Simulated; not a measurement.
Two free-standing sheets computed with a plane-wave code: OsBr2 (1T monolayer, relaxed with r2SCAN, a = 3.794 Å); WGe2As4 (MoSi2N4-type monolayer, relaxed with r2SCAN, a = 3.664 Å). These are one-electron levels of isolated sheets against the vacuum level; interface dipoles and quasiparticle corrections are left out. Simulated, non-magnetic, generated structures, which need not be known phases.

```tsv
level	OsBr2 valence top (eV)	OsBr2 conduction bottom (eV)	WGe2As4 valence top (eV)	WGe2As4 conduction bottom (eV)
r2SCAN	-4.63	-2.98	-5.01	-4.51
HSE06	-5.28	-2.62	-5.10	-4.43
PBE0	-5.67	-2.25	-5.38	-4.14
```

Work out the band offsets of the pair with HSE06.
Valence offset: -5.10 − (-5.28) = 0.18 eV, with WGe2As4 on top. Conduction offset: |-2.62 − (-4.43)| = 1.81 eV, with WGe2As4 lower.

Which type of alignment is that, and where do carriers collect?
Type I: both edges of WGe2As4 lie inside the gap of OsBr2, so electrons and holes collect in WGe2As4. The levels disagree: r2SCAN type II, HSE06 type I, PBE0 type I.

What is the lattice mismatch?
(3.664 − 3.794)/3.794 = -3.4 %, so a stack forms a moiré pattern or strains both layers.

Do the edges of OsBr2 straddle the water redox levels at pH 0, −4.44 and −5.67 eV?
The conduction bottom, -2.62 eV, lies 1.82 eV above H⁺/H₂, and the valence top, -5.28 eV, 0.39 eV above O₂/H₂O: no.

No spin-orbit coupling is included; it can move band edges with weight on the heavy atoms by tenths of an eV.

Where an edge lies off the special points, it is a point of the mesh or the k point where a search put PBE's edge or least direct gap, reused for the other functionals, whose own edges may lie a little apart.

The meshes of the hybrids are coarse, so their gaps aren't converged to the digits shown.

Timing: 12 timed runs behind this (inputs of 3 to 7 atoms) needed 6.3 s to 12 min of wall time each (median 28 s), on 2 to 4 threads of AMD EPYC 7R13 (Zen 3) or Intel Xeon Platinum 8488C (Sapphire Rapids), plus one NVIDIA H100 GPU for 4 of the runs. Of these: PBE band structure (2 runs), 6.3 to 17 s each on 2 to 4 threads; PBE0 single point (2 runs), 32 s to 12 min each on 2 to 4 threads, plus one NVIDIA H100 GPU for one of the runs. The times give a sense of scale, and aren't a controlled comparison. The hosts were shared, so the times are rough. The program was a development build.
